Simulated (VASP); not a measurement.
# CoO: magnetic anisotropy

CoO, P3m1 (no. 156), 4 atoms in the cell. PBEsol, DFT+U, spin-orbit coupling, magnetic anisotropy; PAW potentials Co, O (PBE set).

Method: fixed density (force theorem); Directions run: 2; U: 3 eV on Co d; Moments started: parallel; LDAUTYPE: 2.

## Input

INCAR.step1:
```
SYSTEM = CoO
PREC = Accurate
ENCUT = 450
EDIFF = 1E-8
NELM = 200
ALGO = Normal
ISMEAR = 0
SIGMA = 0.05
LREAL = .False.
LASPH = .True.
LMAXMIX = 4
LORBIT = 11
LWAVE = .False.
LCHARG = .True.
GGA = PS
GGA_COMPAT = .False.
ISYM = 2
LDAU = .True.
LDAUTYPE = 2
LDAUL = 2 -1
LDAUU = 3 0
LDAUJ = 0 0
LDAUPRINT = 1
ISPIN = 2
MAGMOM = 3 3 0 0
NBANDS = 25
```

INCAR.step2, as INCAR.step1 but for:
```
- LCHARG = .True.
- ISYM = 2
- ISPIN = 2
- MAGMOM = 3 3 0 0
- NBANDS = 25
+ LCHARG = .False.
+ ISYM = -1
+ LSORBIT = .True.
+ LORBMOM = .True.
+ MAGMOM = 0 0 3 0 0 3 0 0 0 0 0 0
+ SAXIS = 0 0 1
+ ICHARG = 11
+ NBANDS = 50
```

INCAR.step3, as INCAR.step2 but for:
```
- SAXIS = 0 0 1
+ SAXIS = 1 0 0
```

KPOINTS:
```
k-points
0
Gamma
  9 9 5
```

POSCAR:
```
CoO
1.0
    3.1976457435      0.0000000000      0.0000000000
   -1.5988228718      2.7692424462      0.0000000000
    0.0000000000      0.0000000000      5.2287097100
Co O
2 2
Direct
    0.3333333333      0.6666666667      0.5033624100
    0.0000000000      0.0000000000      0.0034741400
    0.3333333333      0.6666666667      0.8715556000
    0.0000000000      0.0000000000      0.3716088500
```

Commands (each step's output is kept before the next begins):
```
cat potpaw_PBE.64/Co/POTCAR potpaw_PBE.64/O/POTCAR > POTCAR
cp INCAR.step1 INCAR
mpirun -np 8 vasp_std > vasp.out
cp INCAR.step2 INCAR
mpirun -np 8 vasp_ncl > vasp.out
cp INCAR.step3 INCAR
mpirun -np 8 vasp_ncl > vasp.out
```

## Result

- Largest energy difference between the axes (meV per magnetic atom): 0.06
- Spin moment (muB per cell): 6.00

Energy by direction of the moments:

| Axis (Cartesian) | Energy (meV per magnetic atom) | Orbital moments (muB) |
|---|---|---|
| 0.00 0.00 1.00 | 0.000 | 0.070 0.070 0.000 0.000 |
| 1.00 0.00 0.00 | 0.058 | 0.067 0.067 0.000 0.000 |

The moments started parallel.

DFT+U with 3 eV on Co d.

Limits: this is another structure than the stable one of the compound; only parallel moments were run, and another order may be the real one; the mesh and smearing weren't varied, so small differences aren't settled; the dipole interaction of the moments (shape anisotropy) isn't included; these are results with U (3 eV on Co d).

VASP 6.6.1 took 217 s on 8 cores (Intel Xeon Platinum 8488C (Sapphire Rapids)), a shared host.
